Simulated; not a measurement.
An input:

```yaml
crystal:
  lattice:
    - [0.0, 1.820859754, 1.820859754]
    - [1.820859754, 0.0, 1.820859754]
    - [1.820859754, 1.820859754, 0.0]
  atoms:
    - { symbol: Fe, position: [0.0, 0.0, 0.0], spin: 2.618, spin_axis: [0, 0, 1] }
hamiltonian:
  xc: pbe
  pseudopotentials:
    kind: paw_fr
    paw:
      Fe: "pseudopotentials/Fe.paw"
basis:
  ecutwfc: 420
  fft_grid_basis: typed
kpoints:
  mp_grid: { grid: [15, 15, 15], shift: [0, 0, 0] }
magnetization:
  noncollinear: true
  spin_orbit: true
scf:
  occupations: { method: fermi_dirac, width: 0.05 }
```

Output

```
Engine: dft, x86_64-unknown-linux-gnu
Pseudopotentials: kind: paw_fr
Pseudopotential: Fe, paw_fr, valence charge 16, recommended cutoff 420 eV (normal) 
Functional definition: PBE
  parameter kappa = 0.804
  parameter beta = 0.06672455060314922
  exchange = pbe_x(kappa = kappa, mu = beta*pi^2/3)
  correlation = pbe_c(beta = beta)
Crystal: 1 atoms, lattice volume = 12.074 Å³
Basis set: ecut = 420 eV, 259 PW (Γ)
Bands: 24, of which v1, the nominal top of the filled ones, is band 16 counted from 1 (15 counted from 0)
Symmetry: 8 space group operations + 8 with time reversal
Magnetic group: BNS 139.537 (UNI 1197), of the structure as read, at distance tolerance 2.3e-5 Å
k-points: 288 of 3375 (time reversal used)
Projection manifold: j_resolved (fully-relativistic pseudo-atomic orbitals)
Non-local potential: Fe, projectors of the file, l = 0: 3, l = 1: 4, l = 2: 6, l = 3: 2
PAW form: soft (Blöchl's): semilocal exchange-correlation on the pseudo side does not see the compensation charge
PAW one-centre angular grid: Fe, 590 points (default); XC on 64 Gauss nodes
Initial density: superposition of atomic densities (chi_scale 0.1, normalization cell)
Starting moments: Σ|m| = 2.618 μB on 1 of 1 site
Initial wavefunctions: pseudopotential atomic-orbital guess
Functional: x = pbe(κ = 0.804, μ = 0.2195149727645171), c = pbe(β = 0.06672455060314922)
iter 1 solved again at ethr=1.37e-3 eV; its pass at ethr=3.10e-3 eV (dr2=2.19e-1 eV) is discarded
SCF iter   1: F=—  HF=-4480.393206 eV  |F-HF|=—  |Δ(HF+E_count)|=         —  Δρ=5.60e-2  dr2=2.25e-1  dr2_m=4.02e-2  ethr=1.37e-3  |M|=2.44e0 ∫|m|=2.46e0 μB  |m|>n=0.0e0 m-floor=0.0e0 τ_xc=0.0e0 mc-row=0.0e0  β_m=1.00  ⟨swp⟩=1.2  Hψ=44528  notcnv=0
SCF iter   2: F=—  HF=-4480.468520 eV  |F-HF|=—  |Δ(HF+E_count)|=   7.53e-2  Δρ=3.40e-2  dr2=5.34e-3  dr2_m=3.21e-2  ethr=1.37e-3  |M|=2.49e0 ∫|m|=2.56e0 μB  |m|>n=0.0e0 m-floor=0.0e0 τ_xc=3.5e-4 mc-row=0.0e0  β_m=1.00  ⟨swp⟩=2.3  Hψ=12815  notcnv=0  defer=38
SCF iter   3: F=—  HF=-4480.463602 eV  |F-HF|=—  |Δ(HF+E_count)|=   4.92e-3  Δρ=1.13e-2  dr2=5.99e-3  dr2_m=2.49e-3  ethr=3.34e-5  |M|=2.51e0 ∫|m|=2.60e0 μB  |m|>n=0.0e0 m-floor=0.0e0 τ_xc=6.4e-4 mc-row=0.0e0  β_m=1.00  ⟨swp⟩=2.0  Hψ=14601  notcnv=0  defer=572
SCF iter   4: F=—  HF=-4480.481923 eV  |F-HF|=—  |Δ(HF+E_count)|=   1.83e-2  Δρ=7.98e-3  dr2=4.05e-4  dr2_m=1.77e-3  ethr=3.34e-5  |M|=2.54e0 ∫|m|=2.63e0 μB  |m|>n=0.0e0 m-floor=0.0e0 τ_xc=8.7e-4 mc-row=0.0e0  β_m=0.30  ⟨swp⟩=2.1  Hψ=12441  notcnv=0  defer=582
Mixer restart at iter 4: flushing history
spin-set hold released at iteration 4 (site moments contracting): the magnetisation degrees of freedom join the quasi-Newton model from the next iteration; the mixer history was flushed
SCF iter   5: F=—  HF=-4480.503208 eV  |F-HF|=—  |Δ(HF+E_count)|=   2.13e-2  Δρ=1.02e-2  dr2=2.76e-4  dr2_m=2.88e-3  ethr=2.53e-6  |M|=2.55e0 ∫|m|=2.65e0 μB  |m|>n=0.0e0 m-floor=0.0e0 τ_xc=1.0e-3 mc-row=0.0e0  β_m=0.62  ⟨swp⟩=2.0  Hψ=10830  notcnv=0  defer=582
SCF iter   6: F=—  HF=-4480.526946 eV  |F-HF|=—  |Δ(HF+E_count)|=   2.37e-2  Δρ=5.69e-3  dr2=7.24e-4  dr2_m=8.97e-4  ethr=1.73e-6  |M|=2.60e0 ∫|m|=2.71e0 μB  |m|>n=0.0e0 m-floor=0.0e0 τ_xc=1.6e-3 mc-row=0.0e0  β_m=0.76  ⟨swp⟩=2.4  Hψ=12731  notcnv=0  defer=582
SCF iter   7: F=—  HF=-4480.528570 eV  |F-HF|=—  |Δ(HF+E_count)|=   1.62e-3  Δρ=9.00e-3  dr2=6.17e-3  dr2_m=3.55e-4  ethr=1.73e-6  |M|=2.61e0 ∫|m|=2.72e0 μB  |m|>n=0.0e0 m-floor=0.0e0 τ_xc=1.7e-3 mc-row=0.0e0  β_m=0.52  ⟨swp⟩=2.4  Hψ=13908  notcnv=0  defer=604  recentre
SCF iter   8: F=—  HF=-4480.527052 eV  |F-HF|=—  |Δ(HF+E_count)|=   1.52e-3  Δρ=1.00e-3  dr2=1.90e-6  dr2_m=2.78e-5  ethr=1.73e-6  |M|=2.61e0 ∫|m|=2.72e0 μB  |m|>n=0.0e0 m-floor=0.0e0 τ_xc=1.7e-3 mc-row=0.0e0  β_m=0.76  ⟨swp⟩=2.0  Hψ=14296  notcnv=0  defer=630
SCF iter   9: F=—  HF=-4480.527060 eV  |F-HF|=—  |Δ(HF+E_count)|=   8.26e-6  Δρ=9.98e-5  dr2=5.06e-7  dr2_m=2.77e-7  ethr=1.19e-8  |M|=2.61e0 ∫|m|=2.72e0 μB  |m|>n=0.0e0 m-floor=0.0e0 τ_xc=1.7e-3 mc-row=0.0e0  β_m=0.88  ⟨swp⟩=2.1  Hψ=9962  notcnv=0  defer=630
SCF iter  10: F=—  HF=-4480.527060 eV  |F-HF|=—  |Δ(HF+E_count)|=   4.58e-7  Δρ=3.58e-5  dr2=3.61e-9  dr2_m=3.56e-8  ethr=6.25e-10  |M|=2.61e0 ∫|m|=2.72e0 μB  |m|>n=0.0e0 m-floor=0.0e0 τ_xc=1.7e-3 mc-row=0.0e0  β_m=0.94  ⟨swp⟩=1.4  Hψ=18684  notcnv=0
SCF iter  11: F=-4480.527060 eV  HF=-4480.527060 eV  |F-HF|=6.55e-11  |Δ(HF+E_count)|=   1.77e-8  Δρ=3.62e-6  dr2=2.08e-10  dr2_m=3.74e-10  ethr=2.26e-11  |M|=2.61e0 ∫|m|=2.72e0 μB  |m|>n=0.0e0 m-floor=0.0e0 τ_xc=1.7e-3 mc-row=0.0e0  ⟨swp⟩=3.0  Hψ=14583  notcnv=0
SCF 1 converged in 11 iterations: F = -4480.527060 eV  dr2 = 2.08e-10
SCF converged after 11 iterations
Magnetization: |M| = 2.6059 μB,  M = (+0.0000, -0.0000, +2.6059) μB
Absolute magnetization: 2.7171 μB (∫|m|, with the PAW one-centre terms)
  site 0: m = (-0.0000, -0.0000, +2.6502) μB, |m| = 2.6502 μB  (R = 1.06 Å)
Free energy (F): -4480.527060 eV
Harris-Foulkes:  -4480.527060 eV  (|F-HF|=6.55e-11)
Internal energy: -4480.518102 eV  (E = F + TS)
E sigma→0 (E₀):  -4480.522581 eV
Entropy (-TS):   -0.008959 eV (-8.959 meV/atom)
Fermi energy:    17.416389 eV
--- Per-component energies (eV) ---
  E_band       = -230.119945
  E_kinetic    = 348.451344
  E_local      = -2140.878771  (includes V_loc(G=0)·N_el)
  E_nonlocal   = 220.625003
  E_hartree    = 896.526533
  E_xc         = -117.157159
  E_vxc        = -150.811219  (∫ρ·V_xc dr)
  E_paw        = -1367.585873  (= ΣΔE_a)
  E_vpaw       = -300.560955  (= ΣTr[D̂ρ^β])
  E_aug_tail   = 0.000711  (compensation charges beyond the density's cutoff)
  E_ewald      = -2320.499891
  E_smearing   = -0.008959  (= −TS)
  E_closure    = -0.000000  (closes the sum)
  Σ components = -4480.527060   (vs F -4480.527060, Δ=0.00e0)
```

Command:

```sh
dft run input.yaml --threads 1 --pin off --max-ram 3584MiB --backend cpu --events-out ev --progress --plain --runs-dir out
```

On 1 thread of Intel(R) Xeon(R) Platinum 8259CL CPU @ 2.50GHz (Skylake/Cascade Lake) (shared host) this took about 37 s of wall time and 34 s of CPU time.
